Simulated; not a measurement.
The calculation used DFT PBE, scalar-relativistic, plane waves, PAW. All cells share a 420 eV cutoff and Γ-centred k meshes spaced at most about 0.3 Å⁻¹ (about 0.25 or finer for metals, 2π included). No spin polarisation.

All energies are static (0 K, no zero-point motion).

Question: Which of these relaxed structures of Rb2As is the lowest in energy?
A.

```cif
data_structure
_symmetry_space_group_name_H-M 'P4/mmm'
_symmetry_Int_Tables_number 123
_cell_length_a 5.0030
_cell_length_b 5.0030
_cell_length_c 6.7839
_cell_angle_alpha 90.000
_cell_angle_beta 90.000
_cell_angle_gamma 90.000
_cell_volume 169.80
loop_
_atom_site_label
_atom_site_type_symbol
_atom_site_symmetry_multiplicity
_atom_site_Wyckoff_symbol
_atom_site_fract_x
_atom_site_fract_y
_atom_site_fract_z
_atom_site_occupancy
Rb1 Rb 1 a 0.00000 0.00000 0.00000 1
Rb2 Rb 1 d 0.50000 0.50000 0.50000 1
As1 As 1 b 0.00000 0.00000 0.50000 1
```

B.

```cif
data_structure
_symmetry_space_group_name_H-M 'Fd-3m:1'
_symmetry_Int_Tables_number 227
_cell_length_a 9.7887
_cell_length_b 9.7887
_cell_length_c 9.7887
_cell_angle_alpha 90.000
_cell_angle_beta 90.000
_cell_angle_gamma 90.000
_cell_volume 937.94
loop_
_atom_site_label
_atom_site_type_symbol
_atom_site_symmetry_multiplicity
_atom_site_Wyckoff_symbol
_atom_site_fract_x
_atom_site_fract_y
_atom_site_fract_z
_atom_site_occupancy
Rb1 Rb 16 d 0.12500 0.62500 0.12500 1
As1 As 8 a 0.50000 0.00000 0.50000 1
```

C.

```cif
data_structure
_symmetry_space_group_name_H-M 'P6/mmm'
_symmetry_Int_Tables_number 191
_cell_length_a 5.7976
_cell_length_b 5.7976
_cell_length_c 3.5432
_cell_angle_alpha 90.000
_cell_angle_beta 90.000
_cell_angle_gamma 120.000
_cell_volume 103.14
loop_
_atom_site_label
_atom_site_type_symbol
_atom_site_symmetry_multiplicity
_atom_site_Wyckoff_symbol
_atom_site_fract_x
_atom_site_fract_y
_atom_site_fract_z
_atom_site_occupancy
Rb1 Rb 2 d 0.33333 0.66667 0.50000 1
As1 As 1 a 0.00000 0.00000 0.00000 1
```

Answer: C. The next of these, A, lies 120 meV/atom higher. Forms: C P6/mmm; A P4/mmm; B cubic Laves (C15) type, Fd-3m. Counting As atoms around Rb (those within 1.25 times the shortest such distance or 1.15 times the sum of covalent radii; the shortest distance is added where it is long for a bond; a slash parts the counts of unlike sites): C has Rb 6; A has Rb 2/4; B has Rb 6 from 4.1 Å. All come from invented guesses.

In P6/mmm, P4/mmm an odd number of electrons in the primitive cell allows no gap without spin; a larger cell or a magnetic state could open one. Cells relaxed within their symmetry can be saddle points. Some candidate types were left out of the draw beforehand, so a known form may be missing.
